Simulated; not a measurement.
The elements of this relaxed trial crystal are hidden behind letters.

```
lattice vectors (Å)
  -2.1094    2.1094    4.2301
   2.1094   -2.1094    4.2301
   2.1094    2.1094   -4.2301
fractional positions
X 0.0000 0.0000 0.0000
Z 0.2500 0.7500 0.5000
Z 0.7500 0.2500 0.5000
Z 0.5000 0.5000 0.0000
Q 0.5000 0.0000 0.5000
Q 0.0000 0.5000 0.5000
Q 0.2430 0.2430 0.0000
Q 0.7570 0.7570 0.0000
```

Method: DFT PBE, scalar-relativistic, plane waves, PAW. Plane waves to 420 eV, a 10×10×10 mesh through Γ for the 8-atom cell and 0.02 eV Gaussian smearing; no spin polarisation.

```
Space group                                 : I4/mmm (No. 139)
Conventional cell                           : a = 4.219 Å, c = 8.460 Å
Volume per atom                             : 9.41 Å³
Density                                     : 6.44 g/cm³
Energy over the elements                    : −0.250 eV/atom
Gap on the 10×10×10 mesh of the 8-atom cell : 0.74 eV
```

Energies are uncorrected and count from the elements' standard states at the same level.

Question: X is a p-block element of period 3, Z is a p-block element of period 4 and Q is a p-block element of period 2. Which elements are they?

Answer: X = Al, Z = Ga, Q = N, so the formula is AlGa3N4. Density times volume gives a mean mass of 6.44 × 9.41/1.6605 = 36.5 u per atom, and this set has 36.5 u. Al is surrounded by 6 N at 2.06–2.11 Å; Ga on a site of symmetry -4m2 is surrounded by 6 N at 2.11–2.12 Å; N on a site of symmetry mmm is surrounded by 2 Al at 2.11 Å and 4 Ga at 2.11–2.12 Å; 2 more sites not described. Other sets within the hints have nearly the same mass, so mass alone doesn't settle it; this one was computed.

Kohn–Sham gaps at this level usually fall short of measured ones. A structure relaxed within its symmetry needn't be a true minimum. Another cell of AlGa3N4 relaxed alike, in P-4m2, lies 0.41 eV/atom lower, so this cell isn't the stable form at this level.

Wall time of the runs with 8 atoms in the input, where recorded: PBE single point (2 runs), 2.8 to 10 s each; PBE cell relaxation (3 runs), 10 to 22 s each. They ran on one thread of AMD EPYC 9B45 (Zen 5). Launch command: `dft run input.yaml --threads 1 --pin off --max-ram 2560MiB --backend cpu --events-out ev --progress --plain --runs-dir out`. This isn't a like-for-like benchmark. The hosts were shared, and the program was a development build.
